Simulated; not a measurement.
## Structure relaxation of Ta₃I

Method: DFT PBE, scalar-relativistic, plane waves, PAW. Cutoff 420 eV, Γ-centred k mesh, Gaussian smearing, no spin polarisation in the final step.

Ta₃I was placed on the anti-BiF3 (D0_3) structure type (Fm-3m, No. 225), with I in place of Bi, Ta in place of F, at a guessed volume.

```yaml
crystal:
  lattice:
    - [0.00000, 3.75292, 3.75292]
    - [3.75292, 0.00000, 3.75292]
    - [3.75292, 3.75292, 0.00000]
  atoms:
    - { symbol: Ta, position: [0.50000, 0.50000, 0.50000] }
    - { symbol: Ta, position: [0.25000, 0.25000, 0.25000] }
    - { symbol: Ta, position: [0.75000, 0.75000, 0.75000] }
    - { symbol: I, position: [0.00000, 0.00000, 0.00000] }
```

Cell and atoms relax at zero pressure; the relaxation can't lower the symmetry of the start. After a coarse first stage the cell is made exact in the group found at 0.06 Å.

Energies over the elements count from the elements' standard structures at the same level, with no empirical corrections.

(1) Describe the relaxed structure.

(2) What are its volume, energy, density and gap?

Results:

(1) It keeps Fm-3m (No. 225). The result has the BiF3 (D0_3) structure. Conventional cell: a = 6.792 Å. Around Ta on Wyckoff site b (1 atom of the primitive cell) lie 8 Ta at 2.94 Å and 6 I at 3.40 Å; Ta on Wyckoff site c (2 atoms of the primitive cell) is coordinated by 4 I at 2.94 Å, 4 Ta at 2.94 Å and 6 Ta at 3.40 Å; I is coordinated by 8 Ta at 2.94 Å and 6 Ta at 3.40 Å.

Space group Fm-3m (No. 225). a = 6.792 Å, b = 6.792 Å, c = 6.792 Å, α = 90.00°, β = 90.00°, γ = 90.00°
```json
{"atom": "Ta", "site": "4b", "symmetry": "m-3m", "x": "0.5000", "y": "0.0000", "z": "0.0000"}
{"atom": "Ta", "site": "8c", "symmetry": "-43m", "x": "0.2500", "y": "0.7500", "z": "0.7500"}
{"atom": "I", "site": "4a", "symmetry": "m-3m", "x": "0.0000", "y": "0.0000", "z": "0.0000"}
```

(2) The volume per atom is 19.58 Å³, the density is 14.20 g/cm³ and the energy over the elements is 0.84 eV/atom. The gap on the 12×12×12 mesh is 0 eV (a metal).

The final run used a 12×12×12 mesh on its 4-atom cell and 0.10 eV smearing. The k mesh leaves about 4 meV/atom of noise in metals. Spin–orbit coupling is left out. A structure relaxed within its symmetry needn't be a true minimum. The steps took roughly 60 core-seconds in all.

Cost: 3 runs of about 1 core-minutes in all, on Arm Neoverse V2 (shared hosts).